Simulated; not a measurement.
**Stability checks on a candidate for AlGaAs₂**

The structure comes from a generated guess, relaxed at this level; another structure or a mixture of phases may lie lower.

All numbers below come from an electronic-structure code, DFT PBE, scalar-relativistic, plane waves, PAW. Plane waves to 420 eV, a 12×12×4 mesh through Γ for the 4-atom cell and 0.02 eV Gaussian smearing; no spin polarisation.

```cif
data_structure
_symmetry_space_group_name_H-M 'P3m1'
_symmetry_Int_Tables_number 156
_cell_length_a 4.0457
_cell_length_b 4.0457
_cell_length_c 6.6596
_cell_angle_alpha 90.000
_cell_angle_beta 90.000
_cell_angle_gamma 120.000
_cell_volume 94.40
loop_
_atom_site_label
_atom_site_type_symbol
_atom_site_symmetry_multiplicity
_atom_site_Wyckoff_symbol
_atom_site_fract_x
_atom_site_fract_y
_atom_site_fract_z
_atom_site_occupancy
Al1 Al 1 a 0.00000 0.00000 0.49881 1
Ga1 Ga 1 c 0.66667 0.33333 0.00077 1
As1 As 1 c 0.66667 0.33333 0.37536 1
As2 As 1 a 0.00000 0.00000 0.87306 1
```

Energies over the elements count from the elements' standard structures at the same level, with no fitted energy shifts.

Task: These tests were run: energy against the elements; phonons on a 2×2×1 q mesh. What do they show?

Result:

| test | result |
| --- | --- |
| energy against the elements | −0.409 eV/atom |
| phonons on a 2×2×1 q mesh | no imaginary mode on the mesh |

It fails none of these tests. Other phases of the system weren't compared here, so this isn't yet thermodynamic stability.

The reference form of As is held partly by dispersion forces, which this level lacks. The run for the phonons used a 12×12×4 k mesh.

Wall time of the runs, where recorded: PBE single point (4 atoms), 4 s; PBE cell relaxation (4 atoms), 30 s; PBE phonon run, 24 min. They ran on one thread of Intel Xeon Platinum 8488C (Sapphire Rapids). Launch command: `dft run input.yaml --threads 1 --pin off --max-ram 3072MiB --backend cpu --events-out ev --progress --plain --runs-dir out`. The times give a sense of scale, and aren't a controlled comparison. The hosts were shared with other jobs. The program was a development build.
